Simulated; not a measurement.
Method: DFT PBE, scalar-relativistic, plane waves, PAW. Cutoff 420 eV, Γ-centred meshes of about 0.25 Å⁻¹ or finer for metals and 0.3 Å⁻¹ for insulators (2π included), Gaussian smearing. Collinear spin where magnetic atoms keep a moment.

These are static total energies at zero pressure.

Two relaxed structures of V2SbAs3:

A. (no moments)

```yaml
crystal:
  lattice:
    - [2.29491, 1.32497, 6.18688]
    - [-2.29491, 1.32497, 6.18688]
    - [0.00000, -2.64993, 6.18688]
  atoms:
    - { symbol: V, position: [0.36929, 0.36929, 0.36929] }
    - { symbol: V, position: [0.63070, 0.63070, 0.63070] }
    - { symbol: Sb, position: [0.00000, 0.00000, 0.00000] }
    - { symbol: As, position: [0.23586, 0.23586, 0.23586] }
    - { symbol: As, position: [0.76414, 0.76414, 0.76414] }
    - { symbol: As, position: [0.50000, 0.50000, 0.50000] }
```

B. (opposed, unequal moments up to 0.5 μB)

```yaml
crystal:
  lattice:
    - [3.22698, 0.00000, 0.00000]
    - [0.00000, 3.22698, 0.00000]
    - [0.00000, 0.00000, 10.37499]
  atoms:
    - { symbol: V, position: [0.00000, 0.00000, 0.93355] }
    - { symbol: V, position: [0.50000, 0.50000, 0.54962] }
    - { symbol: Sb, position: [0.50000, 0.50000, 0.12134] }
    - { symbol: As, position: [0.00000, 0.00000, 0.66233] }
    - { symbol: As, position: [0.00000, 0.00000, 0.40229] }
    - { symbol: As, position: [0.50000, 0.50000, 0.83087] }
```

**Question.** Which form is favoured at zero pressure, and by what margin per atom?

**Answer.** B is lower, by 115 meV/atom. A has space group R-3m (No. 166), 18.8 Å³/atom and no gap on its mesh; B has space group P4mm (No. 99), 18.0 Å³/atom and no gap. Counting As or Sb atoms around V (for each partner element, those within 1.25 times its shortest distance or 1.15 times the sum of covalent radii, where it is the nearest in units of that sum or under 1.3; a plus sign parts groups by distance over the sum of covalent radii), A has V 5+3 and B has V 9. Their magnetic states differ too, which can make part of the margin. In A, V is surrounded by 2 As at 2.43–2.48 Å, 3 Sb at 2.73 Å, 3 As at 2.89 Å and 3 V at 2.97 Å; Sb has 6 V at 2.73 Å and 6 As at 3.21 Å; As on a site of symmetry 3m is surrounded by 1 V at 2.48 Å, 3 V at 2.89 Å, 3 As at 2.94 Å and 3 Sb at 3.21 Å; 1 more site not described. In B, around V on its first site lie 4 As at 2.52 Å, 1 As at 2.81 Å, 4 Sb at 3.00 Å and 4 V at 3.23 Å; Sb has 4 V at 3.00 Å, 1 As at 3.01 Å, 4 Sb at 3.23 Å and 4 As at 3.70 Å; As on its first site is surrounded by 4 V at 2.56 Å, 1 As at 2.70 Å, 1 V at 2.81 Å, 4 As at 2.87 Å and 4 As at 3.23 Å; 3 more sites not described. Both come from trial cells of a structure search.

Weakly bound directions are ill-defined at this level, which has no dispersion term (P4mm), and this can change margins and order among such cells. These runs have no spin–orbit coupling, which can matter for Sb. Another magnetic order may lie lower. Trial moments fell under 0.15 μB along the way in R-3m; another start might hold them. Cells relaxed within their symmetry can be saddle points.

Cost: 3 of the runs behind this (PBE cell relaxation; inputs of 6 atoms) needed 12 to 15 min of wall time each, on one thread of Intel Xeon at 2.5 GHz (Skylake/Cascade Lake). Launch command: `dft run input.yaml --threads 1 --pin off --max-ram 2560MiB --backend cpu --events-out ev --progress --plain --runs-dir out`. The hosts were shared with other jobs. The program was a development build.
